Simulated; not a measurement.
Crystal: TiSe.

```
CELL_PARAMETERS angstrom
0.00000 3.10300 3.10300
3.10300 0.00000 3.10300
3.10300 3.10300 0.00000
ATOMIC_POSITIONS crystal
Ti 0.00000 0.00000 0.00000
Se 0.25000 0.25000 0.25000
```

The cell comes from a database or a generator and needn't be the stable form of this composition.

Below is the output of the program for this cell. Logs are shortened: lines on timing, memory, paths and dates and some standing lists are left out, and cuts for length are marked.

```text
Warning: RAYON_NUM_THREADS=1 ignored (pool sized by the plan → 1); use --threads N
hamiltonian.pseudopotentials.datasets: crystal makes datasets for this crystal and solves the spheres of its atoms anew in each pass: cutoff 200.0 eV, the density's 800.0 eV; for an error of 0.50 meV an atom under PBE, 1.0 meV for the cell; an energy difference from a run of another recipe may be off by several times the error for the cell, under r2SCAN by more, where some 0.1 meV an atom stays at smaller errors; Ti in spheres of 1.376 Å, 4 of its electrons in bands, 8 on its site; Se in spheres of 1.307 Å, 6 of its electrons in bands, 10 on its site; only band paths and densities of states list, in semicore columns, the levels of the semicore shells that are solved separately: 3s of Ti, 3p of Ti, 3d of Se
band count auto-derived: 11 (N_el = 10.0; filled up to band 5; 9 by the electrons, moments and atoms)
Engine: dft, aarch64-unknown-linux-gnu
Pseudopotentials: kind: all_electron
Pseudopotential: Ti, paw, valence charge 12, recommended cutoff 200 eV (normal), crystal/all_electron/pbesol/scalar/gaussian/Ti, Koelling and Harmon's equation, gaussian nucleus
Pseudopotential: Se, paw, valence charge 16, recommended cutoff 200 eV (normal), crystal/all_electron/pbesol/scalar/gaussian/Se, Koelling and Harmon's equation, gaussian nucleus
Functional definition: PBEsol
  exchange = pbesol_x
  correlation = pbesol_c
Crystal: 2 atoms, lattice volume = 59.755 Å³
Basis set: ecut = 200 eV, 387 PW (Γ), exchange–correlation on 48×48×48 points (8 copies of the dense FFT grid, shifted against one another)
Bands: 11, of which v1, the nominal top of the filled ones, is band 5 counted from 1 (4 counted from 0)
Symmetry: 24 space group operations
k-points: 29 of 512 (time reversal used)
Non-local potential: Ti, projectors of the file, l = 0: 1, l = 1: 1, l = 2: 2
Non-local potential: Se, projectors of the file, l = 0: 1, l = 1: 1
PAW form: soft (Blöchl's): semilocal exchange-correlation on the pseudo side does not see the compensation charge
PAW one-centre angular grid: Ti, 590 points (default); XC on its mesh's 1951 points in the sphere
PAW one-centre angular grid: Se, 110 points (default); XC on its mesh's 1887 points in the sphere
Initial density: superposition of atomic densities (neutral atoms: chi_scale 0, normalization atom)
Initial wavefunctions: pseudopotential atomic-orbital guess
Functional: x = pbesol(κ = 0.804, μ = 0.12345679012345678), c = pbesol(β = 0.046)
iter 1 solved again at ethr=5.08e-3 eV; its pass at ethr=1.00e-1 eV (dr2=5.08e-1 eV) is discarded
SCF iter   1: F=—  HF=-89288.963300 eV  |F-HF|=—  |Δ(HF+E_count)|=         —  Δρ=2.35e-2  dr2=5.58e-1  ethr=5.08e-3  ⟨swp⟩=3.6  Hψ=1918  notcnv=0
[... 58 lines left out ...]
Past the cutoffs: a stress includes 0.0030 GPa for waves and charges beyond them, in addition to the slope of what the spheres take
In the spheres:  the bands' charges fall short by 1.4e-6 e at most (sound up to 1e-3), those of shells solved beside the bands by 1.5e-6 e (sound up to 5e-4)
Fermi energy:    7.271970 eV
--- Per-component energies (eV) ---
  E_band       = 21.445438
  E_kinetic    = 125.611216
  E_local      = -2938.002434  (includes V_loc(G=0)·N_el)
  E_nonlocal   = 31.150335
  E_hartree    = 1424.064590
  E_xc         = -115.359815
  E_vxc        = -133.962536  (∫ρ·V_xc dr)
  E_paw        = -93388.918118  (= ΣΔE_a)
  E_vpaw       = -7968.975428  (= ΣTr[D̂ρ^β])
  E_ewald      = -2484.885197
  E_smearing   = -0.048682  (= −TS)
  E_closure    = 8057.495302  (closes the sum)
  Σ components = -89288.892803   (vs F -89288.892803, Δ=0.00e0)
  The terms above E_closure are by the made datasets' own strengths, without shells solved beside the bands.
--- Forces (eV/Å), atoms counted from 1 ---
  atom   1  Ti     0.00000000    -0.00000000     0.00000000
  atom   2  Se    -0.00000000     0.00000000     0.00000000
  max |Σ_I F_I| component: 3.70e-17 eV/Å
--- Band table (eV; the first three rows and the last of 29) ---
  k-point 0: bands = ["-6.5955", "3.6896", "3.6896", "3.6896", "7.3614", "7.3614", "7.4721", "9.5393", "9.5393", "9.5393", "12.9662"]
  k-point 1: bands = ["-6.5472", "3.4093", "3.7087", "3.7087", "7.3345", "7.3345", "7.8950", "9.2698", "9.4360", "9.4360", "12.7190"]
  k-point 2: bands = ["-6.4275", "2.8907", "3.7505", "3.7505", "7.3215", "7.3215", "8.2162", "9.1499", "9.1499", "9.1895", "12.4628"]
  k-point 28: bands = ["-6.1384", "2.9598", "3.0008", "3.7224", "6.6352", "7.2114", "7.6713", "7.9876", "8.4581", "12.0377", "13.0114"]
--- Phonons: 2 displaced members + reference (amplitude 0.0025 Å, Σ member SCF iterations 16) ---
  symmetry images taken by strict's conditions (phonons.symmetry_images: auto; settled by no image being taken that strict refuses)
  ASR residual: 3.171e-4 → 0.000e0 eV/Å²; symmetrization residual: 9.746e-6 eV/Å²
  largest component of a force at the reference: 6.5e-17 eV/Å
  ASR residual per site (eV/Å²): 2.05e-4 3.17e-4
  Γ frequencies (cm⁻¹): 0.00 0.00 0.00 166.05 166.05 166.05
  density of states and harmonic sums: on the 17×17×17 q-mesh, interpolated from the force constants of a 1×1×1 supercell (no non-analytic term)
  largest difference from the sums on the solved wave vectors: F 6.04e-1 eV, S 8.62e-4 and C_V 2.58e-4 eV/K
  zero-point energy: 0.041710 eV/cell   skipped modes (ω ≤ 0): 3   left out of the sums: 1.02e-4 of the cell's modes: C_V's classical limit lies that fraction below 3 k_B per atom; for a crystal, a wire or a layer, F and S can be off by more, and a phonons.interpolated_qmesh denser along its periods is the remedy for the sampling
```

Question: What input gives this log?

Answer: Phonons with PBEsol, no spin polarisation. The files as run (others can give the same):

input.yaml
```yaml
crystal:
  lattice:
    - [0.0, 3.10300365, 3.10300365]
    - [3.10300365, 0.0, 3.10300365]
    - [3.10300365, 3.10300365, 0.0]
  atoms:
    - { symbol: Ti, position: [0.0, 0.0, 0.0] }
    - { symbol: Se, position: [0.25, 0.25, 0.25] }
kpoints:
  mp_grid: { grid: [8, 8, 8] }
scf:
  occupations: { method: fermi_dirac, width: 0.05 }
hamiltonian:
  xc: pbesol
  pseudopotentials: { kind: all_electron, datasets: crystal }
output: {}
phonons:
  method: fd
  supercell: [1, 1, 1]
```

Potentials or basis: all-electron PAW datasets made for the crystal.
The run is started by
```bash
$ dft run input.yaml --threads 1 --pin off --max-ram 3072MiB --backend cpu --events-out ev --progress --plain --runs-dir out
```

Caveat: a metal's response needs a denser mesh.

Run time: the PBEsol phonon run behind this took 34 s of wall time on one thread of Arm Neoverse V1, with a peak memory of 0.54 GiB. The host was shared, so the time is rough. The program was a development build.
